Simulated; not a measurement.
Computed with an electronic-structure code, DFT PBE, scalar-relativistic, plane waves, PAW. Settings: cutoff 420 eV, Γ-centred meshes spaced at most about 0.3 Å⁻¹, and about 0.25 Å⁻¹ or finer for metals (2π included), Gaussian smearing. No spin polarisation.

Temperature and zero-point effects are left out.

Question: Which of these relaxed structures of ScAlN2 is the lowest in energy?
A.

```cif
data_structure
_symmetry_space_group_name_H-M 'Cm'
_symmetry_Int_Tables_number 8
_cell_length_a 4.8151
_cell_length_b 4.2529
_cell_length_c 5.0511
_cell_angle_alpha 90.000
_cell_angle_beta 91.270
_cell_angle_gamma 90.000
_cell_volume 103.41
loop_
_atom_site_label
_atom_site_type_symbol
_atom_site_symmetry_multiplicity
_atom_site_Wyckoff_symbol
_atom_site_fract_x
_atom_site_fract_y
_atom_site_fract_z
_atom_site_occupancy
Sc1 Sc 2 a 0.96997 0.00000 0.44925 1
Al1 Al 2 a 0.51071 0.00000 0.00920 1
N1 N 2 a 0.43018 0.00000 0.39597 1
N2 N 2 a 0.58903 0.00000 0.64558 1
```

B.

```cif
data_structure
_symmetry_space_group_name_H-M 'P-3m1'
_symmetry_Int_Tables_number 164
_cell_length_a 3.0099
_cell_length_b 3.0099
_cell_length_c 5.2122
_cell_angle_alpha 90.000
_cell_angle_beta 90.000
_cell_angle_gamma 120.000
_cell_volume 40.89
loop_
_atom_site_label
_atom_site_type_symbol
_atom_site_symmetry_multiplicity
_atom_site_Wyckoff_symbol
_atom_site_fract_x
_atom_site_fract_y
_atom_site_fract_z
_atom_site_occupancy
Sc1 Sc 1 a 0.00000 0.00000 0.00000 1
Al1 Al 1 b 0.00000 0.00000 0.50000 1
N1 N 2 d 0.33333 0.66667 0.27062 1
```

C.

```cif
data_structure
_symmetry_space_group_name_H-M 'R-3m:H'
_symmetry_Int_Tables_number 166
_cell_length_a 3.0553
_cell_length_b 3.0553
_cell_length_c 14.8083
_cell_angle_alpha 90.000
_cell_angle_beta 90.000
_cell_angle_gamma 120.000
_cell_volume 119.72
loop_
_atom_site_label
_atom_site_type_symbol
_atom_site_symmetry_multiplicity
_atom_site_Wyckoff_symbol
_atom_site_fract_x
_atom_site_fract_y
_atom_site_fract_z
_atom_site_occupancy
Sc1 Sc 3 a 0.00000 0.00000 0.00000 1
Al1 Al 3 b 0.33333 0.66667 0.16667 1
N1 N 6 c 0.00000 0.00000 0.24356 1
```

D.

```cif
data_structure
_symmetry_space_group_name_H-M 'P3m1'
_symmetry_Int_Tables_number 156
_cell_length_a 3.3398
_cell_length_b 3.3398
_cell_length_c 5.1967
_cell_angle_alpha 90.000
_cell_angle_beta 90.000
_cell_angle_gamma 120.000
_cell_volume 50.20
loop_
_atom_site_label
_atom_site_type_symbol
_atom_site_symmetry_multiplicity
_atom_site_Wyckoff_symbol
_atom_site_fract_x
_atom_site_fract_y
_atom_site_fract_z
_atom_site_occupancy
Sc1 Sc 1 a 0.00000 0.00000 0.48856 1
Al1 Al 1 c 0.66667 0.33333 0.00126 1
N1 N 1 c 0.66667 0.33333 0.36540 1
N2 N 1 a 0.00000 0.00000 0.90478 1
```

Answer: C. The next of these, D, lies 51 meV/atom higher. Forms: C R-3m; D P3m1; B P-3m1; A Cm. Counting N atoms around Al and Sc (those within 1.25 times the shortest such distance or 1.15 times the sum of covalent radii, 1.27 where that leaves under three): C has Sc 6, Al 6; D has Sc 4, Al 4; B has Sc 6, Al 6; A has Sc 7, Al 2. A holds N–N pairs (shortest 1.46 Å) (bonds between like non-metal atoms; other contacts aren't counted). Origin: A, invented, then shaken at random and relaxed again; B, C and D, invented.

Cells relaxed within their symmetry can be saddle points. Some structure types and database cells were kept out of the candidates from the start, so a known form may be missing.
